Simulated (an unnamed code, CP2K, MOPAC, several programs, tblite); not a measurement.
## Many methods on one cell: MgCd2Sb2 (CaAl2Si2 type)

MgCd2Sb2, CaAl2Si2 type, relaxed with r2SCAN in the unnamed code, was computed with several methods. It is trigonal, P-3m1 (No. 164); conventional cell a = 4.562 Å, c = 7.427 Å, 26.77 Å³ an atom. Mg is surrounded by 6 Sb at 3.08 Å; Cd is surrounded by 4 Sb at 2.90–2.99 Å; Sb is surrounded by 4 Cd at 2.90–2.99 Å and 3 Mg at 3.08 Å. Spin-unpolarised throughout. Whether this structure exists isn't addressed.

```
Mg Cd Sb
1.0
     4.56163    0.00000    0.00000
    -2.28082    3.95049    0.00000
     0.00000    0.00000    7.42717
Mg Cd Sb
1 2 2
Direct
  0.00000 0.00000 0.00000
  0.33333 0.66667 0.61907
  0.66667 0.33333 0.38093
  0.33333 0.66667 0.21610
  0.66667 0.33333 0.78390
```

Gaps and times are for a single point on this cell; volume and bulk modulus come from each method's own relaxation or energy curve at fixed shape, which is too stiff where a cell has free coordinates or axes. Times are rough, from shared hosts (Arm Neoverse V2), and each method has its own mesh and cell size. A double dagger marks a value from a curve with shape and coordinates held. PM7 (MOPAC): levels, charges or heat of formation failed a check of plausibility, so no values are given. A star marks a curve whose lowest point is an end point. PM7 (MOPAC), GFN1-xTB (tblite) treat a cluster of cells at its zone centre, which samples few k points: where these miss a band edge, the gap comes out too large for that reason alone. Gaps from k meshes are read at a limited set of points (mesh, symmetry points, PBE's band edges), so each method's own least gap may be somewhat smaller. xTB and the PM methods were fitted mostly to molecules, and can miss a solid's gap by electronvolts. Minimal bases can be far off for gaps. d marks a direct gap, i an indirect one (no mark: not told apart), a dash a value that wasn't computed or didn't pass its checks.

```json
{"method": "light PBE (260 eV, its own mesh)", "kind": "light plane-wave", "gap (eV)": "overlap 0.51", "own volume (Å³/atom)": "–", "bulk modulus (GPa)": "–", "atoms computed": "5", "processor time": "2.1 s"}
{"method": "GFN1-xTB (tblite)", "kind": "tight binding", "gap (eV)": "0.14", "own volume (Å³/atom)": "26.87‡", "bulk modulus (GPa)": "40‡", "atoms computed": "90", "processor time": "–"}
{"method": "PBE", "kind": "semilocal", "gap (eV)": "overlap 0.43", "own volume (Å³/atom)": "27.39", "bulk modulus (GPa)": "46‡", "atoms computed": "5", "processor time": "9.7 s"}
{"method": "PBE/SZV (CP2K)", "kind": "small basis", "gap (eV)": "overlap 0.95", "own volume (Å³/atom)": "29.63*‡", "bulk modulus (GPa)": "–", "atoms computed": "5", "processor time": "–"}
{"method": "r2SCAN", "kind": "semilocal", "gap (eV)": "overlap 0.10", "own volume (Å³/atom)": "26.77", "bulk modulus (GPa)": "52‡", "atoms computed": "5", "processor time": "22 s"}
{"method": "PBE/DZVP (CP2K)", "kind": "small basis", "gap (eV)": "overlap 0.50", "own volume (Å³/atom)": "28.21‡", "bulk modulus (GPa)": "45‡", "atoms computed": "5", "processor time": "–"}
{"method": "PM7 (MOPAC)", "kind": "semi-empirical", "gap (eV)": "–", "own volume (Å³/atom)": "–", "bulk modulus (GPa)": "–", "atoms computed": "90", "processor time": "–"}
```

Volumes against r2SCAN's: PBE +2.3 %.

Runs without a result: GFN2-xTB (tblite) (single point).

With PBE and r2SCAN the bands overlap or touch, or nearly. Semilocal functionals can close a real gap, so this doesn't show a metal; small gaps of other methods may in turn close between the points read or with spin-orbit coupling, and the solid may be a semimetal.

No spin-orbit coupling is included; it can move band edges with weight on the heavy atoms by tenths of an eV.
